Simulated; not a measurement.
**Rb2S: a single-point run**

Wanted: a converged single-point run for Rb2S, and a check of what comes out. The structure is shown as the input types it.

Program: an electronic-structure code. Level of theory: density functional or hybrid calculation with the settings of its input, plane waves (as first typed). These are calculated values, not measurements.

2 further runs of the same task are left out: 2 that didn't finish.

## 1. The starting structure

The structure is cubic, space group Fm-3m (No. 225). Conventional cell: a = 7.769 Å, b = 7.769 Å, c = 7.769 Å, α = 90.00°, β = 90.00°, γ = 90.00°. S (site symmetry m-3m) is surrounded by 8 Rb at 3.36 Å. Rb (site symmetry -43m) has 4 S at 3.36 Å as nearest neighbours.

Coordinates:

```cif
data_structure
_symmetry_space_group_name_H-M 'P 1'
_symmetry_Int_Tables_number 1
_cell_length_a 5.4935
_cell_length_b 5.4935
_cell_length_c 5.4935
_cell_angle_alpha 60.000
_cell_angle_beta 60.000
_cell_angle_gamma 60.000
_cell_volume 117.23
loop_
_atom_site_label
_atom_site_type_symbol
_atom_site_fract_x
_atom_site_fract_y
_atom_site_fract_z
_atom_site_occupancy
S1 S 0.00000 0.00000 0.00000 1
Rb1 Rb 0.25000 0.25000 0.25000 1
Rb2 Rb 0.75000 0.75000 0.75000 1
```

## 2. Input and run

input.yaml reads:

```yaml
crystal:
  lattice:
    - [0.0, 3.8844790087, 3.8844790087]
    - [3.8844790087, 0.0, 3.8844790087]
    - [3.8844790087, 3.8844790087, 0.0]
  atoms:
    - { symbol: S, position: [0.0, 0.0, 0.0] }
    - { symbol: Rb, position: [0.25, 0.25, 0.25] }
    - { symbol: Rb, position: [0.75, 0.75, 0.75] }
kpoints:
  mp_grid: { grid: [4, 4, 4] }
hamiltonian:
  xc: r2scan
scf:
  occupations: { method: fixed }
  n_extra_bands: 4
  max_iter: 87
output:
  forces: true
  stress: true
  eigenvalues: true
basis:
  ecutrho_ratio: 2
```

On the command line:

```console
> dft run input.yaml --threads 4 --pin off --max-ram 3686MiB --backend cpu --events-out ev --progress --plain --runs-dir out
```

**Question.** How will this run end, and is anything wrong with its input?

The run converged and reported no error, with warnings (cutoff below recommended). Its log warns: «basis.ecutrho_ratio = 2 (ecutrho = 1000 eV) is below the records' recommended 2000 eV»

Look at the input: basis.ecutrho_ratio is 2. The grid or cutoff for the density and potential is too coarse for the wavefunction basis: a density holds Fourier components up to twice the waves' wavevector.

Run again and compare: delete basis.ecutrho_ratio (the default then holds).

Of two timed runs behind this (inputs of 3 atoms), the shorter took 1.5 s of wall time and the longer 1.7 s, on 4 threads (processor not recorded). Of these: r2SCAN single point, 1.7 s. The program was a development build.
